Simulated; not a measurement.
# CrCl3 (P4/mmm, relaxed from a ReO3 start): equation of state

One table from this session's results is given with a row withheld; the runs are named, their logs left out.

Program: an electronic-structure code. Level of theory: DFT PBE+U (U_eff = 3.7 eV on Cr 3d), scalar-relativistic, plane waves, PAW. These are calculated values, not measurements.

3 further runs of the same task are left out: 3 that didn't finish. Runs told in other sessions of the task aren't counted.

### The starting structure

The structure is tetragonal, space group P4/mmm (No. 123). The conventional cell has a = 4.786 Å, b = 4.786 Å, c = 4.829 Å, α = 90.00°, β = 90.00°, γ = 90.00°. Around Cr (site symmetry 4/mmm) lie 6 Cl at 2.39 to 2.41 Å. Around Cl (site symmetry 4/mmm) lie 2 Cr at 2.41 Å. Cl (site symmetry mmm) has 2 Cr at 2.39 Å in its first shell of neighbours.

Structure file:

```cif
data_structure
_symmetry_space_group_name_H-M 'P4/mmm'
_symmetry_Int_Tables_number 123
_cell_length_a 4.7859
_cell_length_b 4.7859
_cell_length_c 4.8294
_cell_angle_alpha 90.000
_cell_angle_beta 90.000
_cell_angle_gamma 90.000
_cell_volume 110.62
loop_
_atom_site_label
_atom_site_type_symbol
_atom_site_symmetry_multiplicity
_atom_site_Wyckoff_symbol
_atom_site_fract_x
_atom_site_fract_y
_atom_site_fract_z
_atom_site_occupancy
Cr1 Cr 1 a 0.00000 0.00000 0.00000 1
Cl1 Cl 1 b 0.00000 0.00000 0.50000 1
Cl2 Cl 2 f 0.50000 0.00000 0.00000 1
```

This cell comes from an earlier session at PBE+U (U_eff = 3.7 eV on Cr 3d): 27.654 Å³/atom at 0.00 GPa, on a 6×6×3 mesh. The large moments point both ways and cancel.

Volume factors to run: 0.980, 1.020, 0.960, 1.040, 1.070, 1.100, 0.945.

The first run:

input.yaml

```yaml
crystal:
  lattice:
    - [4.7970142733, 0.0, 0.0]
    - [0.0, 4.7537565095, 4.7537565095]
    - [0.0, 0.0, 9.507513019]
  atoms:
    - { symbol: Cr, position: [0.0, 0.0, 0.0], spin: 3.34 }
    - { symbol: Cl, position: [0.5, 0.0, 0.0] }
    - { symbol: Cl, position: [0.0, 0.0, 0.2499999796] }
    - { symbol: Cl, position: [0.0, 0.4999999592, 0.7500000204] }
    - { symbol: Cr, position: [0.0, 0.0, 0.5], spin: -3.34 }
    - { symbol: Cl, position: [0.5, 0.0, 0.5] }
    - { symbol: Cl, position: [0.0, 0.0, 0.7500000204] }
    - { symbol: Cl, position: [0.0, 0.5000000408, 0.2499999796] }
basis:
  ecutwfc: 420
  ecutrho_ratio: 4
kpoints:
  mp_grid: { grid: [6, 6, 3] }
hamiltonian:
  xc: pbe
  hubbard:
    sites:
      - { species: Cr, l: d, u_eff: 3.7, starting_ns: start.occupation_matrices }
    ns_hold: { iters: 6 }
scf:
  occupations: { method: gaussian, width: 0.05 }
  lower_state_search: "off"
output:
  forces: true
  stress: true
  eigenvalues: true
  populations: true
magnetization:
  spin_polarized: true
relax:
  f_tol: 0.01
  max_steps: 40
  cell: { stress_tol: 0.1, fix: [volume] }
```

The open shells start from the occupation matrices of the run at the neighbouring geometry (file start.occupation_matrices).

On the command line:

```
$ dft run input.yaml --threads 2 --pin off --max-ram 2662MiB --backend cpu --events-out ev --progress --plain --runs-dir out
```

Among the steps run: Scaling the volume by 0.980; Scaling the volume by 1.020; Scaling the volume by 0.960; Volume × 1.040; Volume × 1.070; At 1.100 of the relaxed volume; Scaling the volume by 0.945.

One of the session's tables, all rows but one given; the rest of the session is left out.

It belongs to the step «Energy and pressure against volume». 

```
volume (Å³/atom)  energy (meV/atom)  pressure (GPa)  moment of atom 1 (μB)
          26.133              11.76            2.51                   2.93
          26.548               6.04            1.79                   2.97
          27.101               1.44            0.86                   3.00
          27.654               0.00            0.00                   3.03
          28.207               1.35           -0.76                   3.06
          28.760               5.19           -1.44                   3.09
          29.590                  ?               ?                      ?
          30.419              28.85           -3.03                   3.17
```

Q: Estimate the row for volume (Å³/atom) = 29.590 from the others.

Worked estimate for «energy (meV/atom)». A straight line through the neighbours (28.760, 5.19) and (30.419, 28.85) gives 5.19 + (28.85 − 5.19) × (29.590 − 28.760) / (30.419 − 28.760) = 17.03; a parabola fitted to 3 rows on both sides gives 14.75.

The run gave: energy (meV/atom): 14.98; pressure (GPa): -2.31; moment of atom 1 (μB): 3.13. In «energy (meV/atom)» the line misses by +2.05 and the parabola by -0.23.

Caveats from the session: Warnings in the runs' records: filled band counts differ across k points, anti translation declined, xc potential rough in thin density, stability check not made.

Timing: 8 of the runs behind this (inputs of 8 atoms) needed 41 s to 2.5 min of wall time each (median 48 s), on 2 threads of Arm Neoverse V2. The hosts were shared with other jobs. The program was a development build.
